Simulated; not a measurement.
MgF₂ (fluorite) (r2SCAN geometry), in the program:

Space group Fm-3m (No. 225). a = 4.923 Å, b = 4.923 Å, c = 4.923 Å, α = 90.00°, β = 90.00°, γ = 90.00°
```csv
atom,site,symmetry,x,y,z
Mg,4a,m-3m,0.0000,0.0000,0.0000
F,8c,-43m,0.2500,0.7500,0.7500
```

G0W0@PBE with 112 empty bands, a screening cutoff of 140 eV and a 4×4×4 mesh (PAW, contour deformation) gives 10.256 eV over the mesh points, from a PBE gap of 6.495 eV; it sums over 124 bands with 113 plane waves in the screening and a wave cutoff of 420 eV. G0W0 values are finite-basis, finite-mesh values. No spin polarisation and no zero-point or thermal motion; the cell was built from a prototype and may be hypothetical.

Question: Estimate the gap with starting point HSE06.

Answer: 11.225 eV (+0.969 eV), from a Kohn-Sham gap of 8.704 eV.

Question: Estimate the gap with potentials of the kind norm-conserving.

Answer: 10.210 eV (-0.046 eV), from a Kohn-Sham gap of 6.475 eV.

Question: Estimate the gap with mesh 6×6×6, empty bands 48, screening cutoff 80 eV.

Answer: 10.143 eV (-0.113 eV), from a Kohn-Sham gap of 6.495 eV.

Question: Estimate the gap with empty bands 206, screening cutoff 210 eV.

Answer: 10.430 eV (+0.174 eV), from a Kohn-Sham gap of 6.495 eV.

Run times: 5 timed runs behind this (inputs of 3 atoms) needed 6.5 to 21 s of wall time each (median 17 s), on 2 threads of Arm Neoverse V1. Launch command: `dft run input.yaml --threads 2 --pin off --max-ram 3686MiB --backend cpu --events-out ev --progress --plain --runs-dir out`. The hosts were shared with other jobs. The program was a development build.
